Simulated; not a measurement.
Ribbons are cut from the relaxed SiTe2 monolayer (P-3m1, bond 2.73 Å, gap on the mesh 0.00 eV); N counts dimer lines (armchair) or zigzag chains, and the edge energy is per length, the mean of both edges over the sheet.

Theory: DFT PBE, scalar-relativistic, plane waves, PAW.

Settings: cutoff 420 eV, Γ-centred mesh 1×1×8 on the computed 15-atom cell, Gaussian smearing of 0.05 eV; no spin polarisation.

Start (armchair, N = 5):

```
CELL_PARAMETERS angstrom
16.60000 0.00000 0.00000
0.00000 12.50000 0.00000
0.00000 0.00000 6.57709
ATOMIC_POSITIONS crystal
Si 0.61438 0.50000 0.33333
Si 0.72875 0.50000 0.83333
Si 0.38562 0.50000 0.33333
Si 0.50000 0.50000 0.83333
Si 0.27125 0.50000 0.83333
Te 0.72875 0.62992 0.16667
Te 0.50000 0.62992 0.16667
Te 0.61438 0.62992 0.66667
Te 0.27125 0.62992 0.16667
Te 0.38562 0.62992 0.66667
Te 0.61438 0.37008 0.00000
Te 0.72875 0.37008 0.50000
Te 0.38562 0.37008 0.00000
Te 0.50000 0.37008 0.50000
Te 0.27125 0.37008 0.50000
```

Problem. Relax it.

Solution. The free energy falls by 90 meV/atom.

* edge energy (eV/Å): 0.092
* period (Å): 6.613
* gap on the mesh (eV): 0.11

Relaxed structure:
```
CELL_PARAMETERS angstrom
16.60000 0.00000 0.00000
0.00000 12.50000 0.00000
0.00000 0.00000 6.61347
ATOMIC_POSITIONS crystal
Si 0.62235 0.50000 0.33333
Si 0.69954 0.50000 0.83333
Si 0.37765 0.50000 0.33333
Si 0.50000 0.50000 0.83333
Si 0.30046 0.50000 0.83333
Te 0.74477 0.60678 0.13050
Te 0.50000 0.62337 0.15659
Te 0.61309 0.63785 0.64804
Te 0.25523 0.60678 0.13050
Te 0.38691 0.63785 0.64804
Te 0.61309 0.36215 0.01862
Te 0.74477 0.39322 0.53617
Te 0.38691 0.36215 0.01862
Te 0.50000 0.37663 0.51008
Te 0.25523 0.39322 0.53617
```

Spin-orbit coupling is left out, which matters for the bands of heavy elements.

Gaps under about 0.2 eV rest on few k points and may close between them. Edges run without spin may have a lower magnetic state.

It took 2.1 min on 4 threads of AMD EPYC 7R43 64-Core Processor (Zen 3), on a shared host, peak memory 3.5 GiB.